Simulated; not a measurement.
The calculation used DFT PBE, scalar-relativistic, plane waves, PAW. All cells share a 420 eV cutoff and Γ-centred k meshes spaced at most about 0.3 Å⁻¹ (about 0.25 or finer for metals, 2π included). No spin polarisation in the final relaxations.

All energies are static (0 K, no zero-point motion). All come from trial cells, and lower structures may exist.

Question: Which of these relaxed structures of Ga2As is the lowest in energy?
A.

```
Ga As
1.0
     0.00000    3.26583    3.26583
     3.26583    0.00000    3.26583
     3.26583    3.26583    0.00000
Ga As
2 1
Direct
  0.25000 0.25000 0.25000
  0.75000 0.75000 0.75000
  0.00000 0.00000 0.00000
```

B.

```
Ga As
1.0
     4.37283    0.00000    0.00000
    -2.18641    3.78698    0.00000
     0.00000    0.00000    4.03272
Ga As
2 1
Direct
  0.66667 0.33333 0.00000
  0.33333 0.66667 0.50000
  0.00000 0.00000 0.50000
```

C.

```
Ga As
1.0
    -2.44247    2.44247    2.85964
     2.44247   -2.44247    2.85964
     2.44247    2.44247   -2.85964
Ga As
2 1
Direct
  0.75000 0.25000 0.50000
  0.25000 0.75000 0.50000
  0.50000 0.50000 0.00000
```

D.

```
Ga As
1.0
     3.15045   -2.56611    0.00000
     3.15045    2.56611    0.00000
    -2.48131    0.00000    7.61687
Ga As
4 2
Direct
  0.70927 0.70927 0.85558
  0.72133 0.72133 0.46395
  0.29073 0.29073 0.14442
  0.27867 0.27867 0.53605
  0.90299 0.90299 0.20266
  0.09701 0.09701 0.79734
```

Answer: D. It has space group C2/m (No. 12); the next, C, with space group I4/mmm (No. 139), lies 99 meV/atom higher. Counting As atoms around Ga (those within 1.25 times the shortest such distance or 1.15 times the sum of covalent radii; a plus sign parts nearer from farther groups; a slash parts the counts of unlike sites), the lowest has Ga 1+1/4 and the next has Ga 4.

In I4/mmm, Fm-3m, P-6m2 an odd number of electrons in the primitive cell allows no gap without spin; a larger cell or a magnetic state could open one. A magnetic state wasn't ruled out in cells without spin, among them I4/mmm, Fm-3m, P-6m2. Cells relaxed within their symmetry can be saddle points; a later kick test found a lower structure for Ga2As P-6m2. The C2/m cell of Ga2As came from shaking the Fm-3m one. Some types were kept out of the candidates beforehand, so the set may lack a known form.

Timing: 4 of the runs behind this (PBE cell relaxation; inputs of 3 to 6 atoms) needed 8.2 s to 2.6 min of wall time each, on one thread of AMD EPYC 9R45 (Zen 5). Launch command: `dft run input.yaml --threads 1 --pin off --max-ram 2560MiB --backend cpu --events-out ev --progress --plain --runs-dir out`. The hosts were shared with other jobs. The program was a development build.
